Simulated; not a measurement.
**Ge in wurtzite AlN: two kinds of site compared**

Calculated with an electronic-structure code (density functional theory, PAW, plane waves); no spin–orbit coupling unless a column names it. Supercells of about 96 atoms, the single k point (¼, ¼, ¼) without its symmetry partners; each charge state relaxed with PBEsol, HSE06 on those atoms; monopole and alignment terms included (assumed dielectric constant 8.5). The valence top and gap of the host come from its small cell on a dense mesh, with the band extrema sought between the mesh points, lined up by the mean potential; the HSE06 gap is 5.54 eV. E₀ is the formation energy against the elements with the Fermi level at the valence top. One formula unit forms from the elements with ΔH = -3.03 eV.

| site | change in Al atoms | change in N atoms | charge q | E₀ (eV) | moment (μB) | nearest atoms at the end (Å) |
| --- | --- | --- | --- | --- | --- | --- |
| Ge started on a N site | 0 | -1 | +1 | 6.48 | 2.0 | Al 2.29, Al 2.32, Al 2.33, Al 2.34 |
| Ge started on a N site | 0 | -1 | 0 | 8.79 | 1.0 | Al 2.24, Al 2.26, Al 2.27, Al 2.28 |
| Ge started on a N site | 0 | -1 | −1 | 11.88 | 0 (no spin) | Al 2.20, Al 2.20, Al 2.21, Al 2.25 |
| Ge started on an Al site | -1 | 0 | +1 | 0.14 | 0 (no spin) | N 1.87, N 1.88, N 1.88, N 1.88 |
| Ge started on an Al site | -1 | 0 | 0 | 5.39 | 1.0 | N 1.98, N 2.01, N 2.02, N 2.04 |
| Ge started on an Al site | -1 | 0 | −1 | 9.67 | 0 (no spin) | N 2.02, N 2.02, N 2.03, N 2.70 |

With Δμ(Al) + Δμ(N) = ΔH, both Δμ ≤ 0, a state costs E = E₀ − ΣΔn·Δμ + q·E_F. The potential of Ge shifts all rows alike, so it doesn't bear on the site.

At the Al-rich limit (Δμ(Al) = 0.00, Δμ(N) = -3.03 eV) with the Fermi level at mid-gap (2.77 eV), which site wins among these states?

Ge started on an Al site, q = +1: 2.91 eV; Ge started on a N site, q = 0: 5.76 eV. The first lies 2.85 eV below the second.

At the N-rich limit (Δμ(Al) = -3.03, Δμ(N) = 0.00 eV) with the Fermi level at mid-gap (2.77 eV), which site wins among these states?

Ge started on an Al site, q = +1: -0.12 eV; Ge started on a N site, q = 0: 8.79 eV. The first lies 8.91 eV below the second.

States whose charge sits in a host band, or whose spin is in doubt, are left out. One k point without its symmetry partners, a small cell and PBEsol atoms leave errors of several tenths of an eV. Sites or charges missing from the table could lie lower, so a margin could be narrower or wider. A negative energy means that the potential of Ge must lie below its element's, or that the Fermi level can't stay there.

Cost: 10 of the runs behind this (HSE06 single point) needed 11 s to 13 min of wall time each (median 28 s), on 2 to 8 threads of Arm Neoverse V2 (where recorded), plus one NVIDIA GB200 or GB300 GPU for 6 of the runs. Some machines were shared with other jobs. The program was a development build.
